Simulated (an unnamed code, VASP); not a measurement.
**NiF2 with different potentials**

System: NiF₂, 6 atoms in the cell.

```
Ni F
1.0
     4.65000    0.00000    0.00000
     0.00000    4.65000    0.00000
     0.00000    0.00000    3.08400
Ni F
2 4
Direct
  0.00000 0.00000 0.00000
  0.50000 0.50000 0.50000
  0.30400 0.30400 0.00000
  0.69600 0.69600 0.00000
  0.80400 0.19600 0.50000
  0.19600 0.80400 0.50000
```

All runs use r²SCAN; k-mesh 4×4×6 Γ-centred; Fermi–Dirac smearing of 0.05 eV; starting moments Ni1 2, Ni2 -2 μB. VASP pressures are printed at a fixed basis; the unnamed code's pressures include its basis correction.

```csv
run,pressure (GPa),Fx on F3 (eV/Å),net moment (μB)
"unnamed-code PAW soft set 1, 500 eV",-0.75,-0.036,0.00
"VASP, Ni_pv/F, 680 eV",-1.39,-0.037,0.00
"VASP, Ni_pv/F, 520 eV",-2.08,-0.041,0.00
"VASP, Ni_sv_GW/F_GW, 1000 eV",-1.12,-0.038,0.00
```

(1) What does the all-electron calculation give for these quantities?

## Answers

(1) Unnamed-code all-electron LAPW: pressure -1.06 GPa, Fx on F3 -0.034 eV/Å. All forces:

| atom | Fx (eV/Å) | Fy (eV/Å) | Fz (eV/Å) | moment (μB) |
| --- | --- | --- | --- | --- |
| Ni1 | 0.000 | 0.000 | 0.000 | 1.76 |
| Ni2 | 0.000 | 0.000 | 0.000 | -1.76 |
| F3 | -0.034 | -0.034 | 0.000 | -0.03 |
| F4 | 0.034 | 0.034 | 0.000 | -0.03 |
| F5 | -0.034 | 0.034 | 0.000 | 0.03 |
| F6 | 0.034 | -0.034 | 0.000 | 0.03 |
Site moments are counted near each atom and needn't add up to the net moment.

One magnetic order was tried; another may lie lower. Potentials made with PBE were used with another functional (at least in: VASP, Ni_pv/F, 680 eV; VASP, Ni_pv/F, 520 eV; VASP, Ni_sv_GW/F_GW, 1000 eV).

Launch command: `vasp_std`.
